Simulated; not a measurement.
This TiAl₂N₃ structure is the end of a relaxation. The cell was found from a structure generator's guess, not taken from experiment.

Computed with DFT PBE, scalar-relativistic, plane waves, PAW. Cutoff 420 eV, Γ-centred mesh, Gaussian smearing, no spin polarisation.

```
Ti Al N
1.0
     5.48525    0.00000    0.00000
     0.00000    3.16596    0.00000
    -0.02255    0.00000    7.77454
Ti Al N
2 4 6
Direct
  0.24910 0.50000 0.16637
  0.58517 0.50000 0.83434
  0.74973 0.00000 0.16764
  0.91675 0.50000 0.50029
  0.41406 0.00000 0.50412
  0.08820 0.00000 0.82920
  0.24341 0.50000 0.91039
  0.58406 0.50000 0.57588
  0.42092 0.00000 0.25479
  0.76058 0.00000 0.92008
  0.90783 0.50000 0.25513
  0.08019 0.00000 0.58176
```

Energies over the elements count from the elements' standard structures at the same level (N₂ as a molecule), with no fitted energy shifts.

(1) Find its symmetry and describe it.

(2) What is its formation energy per atom?

(3) Is it a metal?

Answers

(1) Pm (No. 6), with Ti and Al ordered on zinc blende sites. Conventional cell: a = 5.485 Å, b = 3.166 Å, c = 7.775 Å, β = 90.2°. Around Ti on its first site lie 4 N at 1.97–2.00 Å; Ti on its second site is surrounded by 4 N at 1.97–2.01 Å; Al on its first site has 4 N at 1.93 Å; N on its first site is surrounded by 2 Al at 1.90 Å and 2 Ti at 1.97–1.99 Å; 8 more sites not described.

(2) −1.20 eV/atom.

(3) Yes, bands cross the Fermi level on the 8×12×6 mesh.

The last run used an 8×12×6 mesh (in the run's order of axes) for its 12-atom cell and Gaussian smearing of 0.10 eV. This cell was reached by moving the atoms of another relaxed cell at random and relaxing again, last within the group found; it had no such test of its own. Another cell of TiAl2N3 relaxed alike, in P3m1, lies 66 meV/atom lower, so this cell isn't the stable form at this level.

Wall time of the runs, where recorded: PBE single point (3 runs, 12 atoms), 5.6 to 39 s each; PBE cell relaxation (3 runs, 6 to 12 atoms), 46 s to 4.7 min each. They ran on one thread of Intel Xeon 6975P-C (Granite Rapids) or Intel Xeon Platinum 8259CL (Skylake/Cascade Lake). Launch command: `dft run input.yaml --threads 1 --pin off --max-ram 2560MiB --backend cpu --events-out ev --progress --plain --runs-dir out`. This isn't a like-for-like benchmark. The hosts were shared, and the program was a development build.
